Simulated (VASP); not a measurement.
# Settings for MgS: relaxation of the atoms

MgS, P1 (no. 1), 8 atoms in the cell. PBE, relaxation of the atoms; PAW potentials S, Mg (PBE set). VASP 6.6.1.

Wanted: energy within 1 meV/atom; two shortest distances of each atom within 0.01 Å.

POSCAR:
```
MgS
1.0
    5.6662400900      0.0000000000      0.0000000000
    0.0000000000      5.6662400900      0.0000000000
    0.0000000000      0.0000000000      5.6662400900
S Mg
4 4
Direct
    0.2578870000      0.2550780000      0.2510930000
    0.7377270000      0.7561020000      0.2525110000
    0.7470960000      0.2521380000      0.7515100000
    0.2572580000      0.7453800000      0.7537370000
   -0.0053430000     -0.0069600000     -0.0088420000
    0.5109830000      0.4955180000     -0.0065230000
    0.4941010000     -0.0081120000      0.4971520000
    0.0002910000      0.5108550000      0.5093620000
```

The series start from Force threshold EDIFFG (eV/Å): -0.02; Electronic threshold EDIFF (eV): 1e-6; Relaxation method: conjugate gradient, POTIM 0.5; Mixing and least electronic steps: default. Each series keeps the choices made before it, and each single choice may use up half of a tolerance.

## Force threshold EDIFFG (eV/Å)

| Force threshold EDIFFG (eV/Å) | Energy less reference (meV/atom) | Two shortest distances of each atom, largest deviation (Å) | SCF iterations | Time (s) |
|---|---|---|---|---|
| -0.1 | 0.6 | 0.007 | 38 | 24 |
| -0.05 | 0.1 | 0.004 | 61 | 33 |
| -0.03 | 0.0 | 0.002 | 67 | 40 |
| -0.02 | 0.0 | 0.002 | 67 | 45 |
| -0.01 | 0.0 | 0.001 | 75 | 47 |
| -0.005 | 0.0 | 0.000 | 78 | 45 |
| -0.002 (reference) | 0.0 | 0.000 | 85 | 73 |

Chosen: -0.05, the loosest value from which every tighter one stays within half of the tolerance.

## Electronic threshold EDIFF (eV)

| Electronic threshold EDIFF (eV) | Energy less reference (meV/atom) | Two shortest distances of each atom, largest deviation (Å) | SCF iterations | Time (s) |
|---|---|---|---|---|
| 0.001 | 0.0 | 0.001 | 45 | 49 |
| 0.0001 | 0.0 | 0.001 | 41 | 35 |
| 1e-5 | 0.0 | 0.002 | 45 | 42 |
| 1e-6 | 0.0 | 0.001 | 61 | 33 |
| 1e-7 (reference) | 0.0 | 0.000 | 81 | 55 |

Chosen: 0.001.

The chosen value ran slower here than the next tighter one.

## Relaxation method

| Relaxation method | Energy less reference (meV/atom) | Two shortest distances of each atom, largest deviation (Å) | SCF iterations |
|---|---|---|---|
| conjugate gradient, POTIM 0.5 | 0.0 | 0.000 | 45 |
| conjugate gradient, POTIM 0.2 | 0.1 | 0.003 | 49 |
| conjugate gradient, POTIM 1.0 | 0.0 | 0.003 | 33 |
| quasi-Newton, POTIM 0.5 | 0.3 | 0.002 | 25 |
| quasi-Newton, POTIM 0.3, 10 steps kept | 0.3 | 0.002 | 25 |
| quasi-Newton, POTIM 0.5, at least 5 electronic steps | 0.2 | 0.002 | 36 |
| damped dynamics, POTIM 0.2, SMASS 0.4 | 0.0 | 0.001 | 42 |
| damped dynamics, POTIM 0.4, SMASS 0.8 | 0.1 | 0.002 | 30 |
| velocity quench, POTIM 0.1 | 0.1 | 0.001 | 29 |

Chosen: quasi-Newton, POTIM 0.5; it ran faster than the first row here, though the host's load varied.

## Mixing and least electronic steps

| Mixing and least electronic steps | Energy less reference (meV/atom) | Two shortest distances of each atom, largest deviation (Å) | SCF iterations |
|---|---|---|---|
| default | 0.0 | 0.000 | 25 |
| MAXMIX 40 | 0.1 | 0.002 | 23 |
| NELMIN 4 | 0.0 | 0.001 | 31 |
| NELMIN 4, MAXMIX 40 | -0.1 | 0.000 | 32 |
| ALGO Fast | 0.0 | 0.001 | 25 |

Chosen: default.

## All choices together

| Input | Energy less reference (meV/atom) | Two shortest distances of each atom, largest deviation (Å) | Time (s) |
|---|---|---|---|
| program defaults (naive) | 0.0 | 0.001 | 30 |
| chosen settings | 0.3 | 0.003 | 23 |
| reference settings throughout | 0.0 | 0.000 | 78 |

The tolerance is met.

## The input

INCAR:
```
SYSTEM = MgS
ALGO = Normal
EDIFF = 0.001
EDIFFG = -0.05
ENCUT = 300
IBRION = 1
ISIF = 2
ISMEAR = 0
KPAR = 4
LASPH = .TRUE.
LCHARG = .FALSE.
LREAL = .FALSE.
LWAVE = .FALSE.
NELM = 100
NSW = 150
POTIM = 0.5
PREC = Normal
SIGMA = 0.05
```

KPOINTS:
```
k-points
0
Gamma
  3 3 3
```

Commands:
```
cat potpaw_PBE.64/S/POTCAR potpaw_PBE.64/Mg/POTCAR > POTCAR
mpirun -np 4 vasp_std > vasp.out
```

The naive input happens to agree within the tolerance here, in 30 s.

Limits: the start was distorted on purpose (atoms moved at random), so the space group given is the start's and not the crystal's.

The chosen input took VASP 6.6.1 23 s on 4 cores (Intel Xeon Platinum 8259CL @ 2.50GHz (Skylake/Cascade Lake)), a shared host.

## An input that fails: ionic step far too long

VASP's message: internal error in: us.F  at line: 1398 internal ERROR SETYLM_AUG: -40 39 1784 8 -41 38 38 If you are not a developer, you should not encounter this problem. Please submit a bug report.

Changes against the starting input:
```
- NELM = 100
- IBRION = 2
- NSW = 150
- POTIM = 0.5
+ NELM = 60
+ IBRION = 3
+ NSW = 30
+ POTIM = 5.0
+ SMASS = 0.4
```
